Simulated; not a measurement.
A surface is cut from this relaxed crystal of GdAg:

```
Gd Ag
1.0
     3.68592    0.00000    0.00000
     0.00000    3.68592    0.00000
     0.00000    0.00000    3.68592
Gd Ag
1 1
Direct
  0.00000 0.00000 0.00000
  0.50000 0.50000 0.50000
```

Miller indices refer to the conventional cell of Pm-3m (No. 221), a = 3.686 Å, b = 3.686 Å, c = 3.686 Å, α = 90.00°, β = 90.00°, γ = 90.00°.

Consider the (110) slab of 4 planes, 7.8 Å thick with 15 Å of vacuum as cut; outer planes GdAg (top) and GdAg (bottom), all atoms relaxed.

Computed with DFT PBE, scalar-relativistic, plane waves, PAW. Settings: cutoff 420 eV, Γ-centred mesh 9×7×1 on the computed 8-atom cell, Gaussian smearing of 0.10 eV; collinear spin with starting moments 7.7 0.0 7.7 0.0 7.7 0.0 7.7 0.0 μB; the SCF started from the saved density, moments and f occupations of an earlier run in this study. A dipole correction removes the field between periodic images along c.

Read from the bulk's Fermi level, the relaxed top face's work function is 2.96 eV: the slab is thin for this quantity.

(1) Estimate the surface energy (mean of both faces).

(2) Predict the work function.

(3) Give the spin moments in spheres of the Gd atoms (bottom, middle, top).

(4) The top two planes lie 2.606 Å apart in the bulk. How does relaxation change this?

The state reached may not be the lowest one. Spin-orbit coupling is left out, which matters for the bands of heavy elements. Without a Hubbard U the f levels lie too near the Fermi level, so gaps, band edges and the localisation of f electrons are unreliable.

## Answers

(1) 0.87 J/m².

(2) 3.14 eV.

(3) 6.96, 6.95, 6.96 μB.

(4) The spacing becomes 2.469 Å (-5.3 %), and the top plane rumples by 0.247 Å.

γ = (E_slab − N·E_bulk)/2A = 2.089 eV / (2 × 19.21 Å²) = 54.4 meV/Å² = 0.87 J/m², with N = 8 atoms. The cut crosses 4 bonds a cell (neighbours within 10 % of the shortest distances), so each costs 0.52 eV on this count. The top two spacings change in opposite senses (-5.3 and +3.0 %). The top plane, flat in the bulk, buckles with Gd 0.25 Å above Ag.

Wall time of the runs, where recorded: PBE cell relaxation (2 atoms), 17 s; PBE single point (2 runs, 2 to 8 atoms), 16 s to 3.2 min each; PBE relaxation (8 atoms), 7.6 min. They ran on 4 threads of Arm Neoverse V1. Launch command: `dft run input.yaml --threads 4 --pin off --max-ram 10240MiB --backend cpu --events-out ev --progress --plain --runs-dir out`. Each time covers all that its run computed. The hosts were shared, so the times are rough. The program was a development build.
